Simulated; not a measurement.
## Two states of NiCl2

```
Ni Cl
1.0
     5.54908    0.00000    0.00000
     0.00000    5.54908    0.00000
     0.00000    0.00000    3.64770
Ni Cl
2 4
Cartesian
  0.0000 0.0000 0.0000
  2.7745 2.7745 1.8238
  1.6869 1.6869 0.0000
  3.8622 3.8622 0.0000
  4.4615 1.0876 1.8238
  1.0876 4.4615 1.8238
```

The numbers come from plane-wave PAW DFT: PBE, with U_eff = 2.14 eV on Ni d (all-electron-ortho-atomic projectors), 420 eV, 4×4×7 Γ-centred k points, fermi-dirac occupations (width 0.0804 eV). Nothing was relaxed.

State A: Ni1 down, Ni2 up (collinear spin). State B: Ni1 up, Ni2 up (collinear spin).

Task: Which state is lower, and how do they differ?

Result: State A is lower by 35.1 meV an atom at zero smearing.

```tsv
state	free energy (meV/atom)	largest moment in a small sphere (μB)	net moment (μB/cell)	gap on mesh (eV)	pressure (GPa)	largest force (eV/Å)
A	0.0	1.49	0.00	1.38	2.6	0.02
B	35.0	1.58	4.00	0.80	3.5	0.03
```

Origin: a known structure type with other elements, at an estimated volume, so it need not be a known compound. Caveats: gaps of Fe, Co and Ni magnets come out low on these datasets; an odd or shifted mesh can miss the band edges, so this level's true gap may be smaller.

Cost: of two timed runs behind this (inputs of 6 atoms), the shorter took 41 s of wall time and the longer 90 s, on one thread (processor not recorded). The program was a development build.
